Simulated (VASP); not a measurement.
Write the native input for VASP 6.6.1 that does the following.

* Task: single point
* Functional: PBE
* Dispersion: D3(BJ)
* Potentials or basis: VASP PAW PBE potentials, release 64 (In_d, P)
* Cutoff: 520 eV
* k mesh: 9 × 9 × 1
* Occupations: gaussian, width 0.05 eV
* Spin: no spin polarisation
* Dipole correction: yes
* Further INCAR settings: ALGO = Normal; EDIFF = 1e-06; NBANDS = 26

The structure of InP lies in POSCAR:

```
InP
1.0
    4.2024829109      0.0000000000      0.0000000000
   -2.1012414555      3.6394569599      0.0000000000
    0.0000000000      0.0000000000     18.5080513898
In P
2 2
Direct
    0.3333333333      0.6666666667      0.2703702075
    0.3333333333      0.6666666667      0.5126445345
    0.6666666667      0.3333333333      0.2431374273
    0.6666666667      0.3333333333      0.4854117544
```

The cell was built by a generator and needn't be a form met in nature.

The cell isn't the ideal one: upper layer slid by 3/9 of the long diagonal of the hexagonal surface cell, 3.98 Å above the lower.

One way to write it, as run:

INCAR

```
  PREC = Accurate
  ENCUT = 520
  EDIFF = 1E-6
  ISMEAR = 0
  SIGMA = 0.05
  LREAL = False
  LASPH = True
  NELM = 100
  ALGO = Normal
  ISIF = 2
  LWAVE = False
  LCHARG = False
  LDIPOL = True
  IDIPOL = 3
  DIPOL = 0.5 0.5 0.378
  GGA = PE
  IVDW = 12
  NBANDS = 26
```

KPOINTS

```
Automatic mesh
0
Gamma
  9 9 1
```

Potentials or basis: VASP PAW PBE potentials, release 64 (In_d, P).

Run with:

```bash
$ cat potpaw_PBE.64/In_d/POTCAR potpaw_PBE.64/P/POTCAR > POTCAR
$ mpirun -np 1 vasp_std > vasp.out
```

Results of the run:

The largest force is 0.041 eV/Å and the band gap on the k mesh is 0.16 eV, indirect (least direct gap 0.40 eV). The dispersion energy per atom is -0.172 eV.

Caveat: spin-orbit coupling is left out, which moves the levels of the heavy elements.

Wall time 83 s on 1 thread of Intel(R) Xeon(R) Platinum 8488C (Sapphire Rapids) (shared host), peak memory 0.39 GiB.
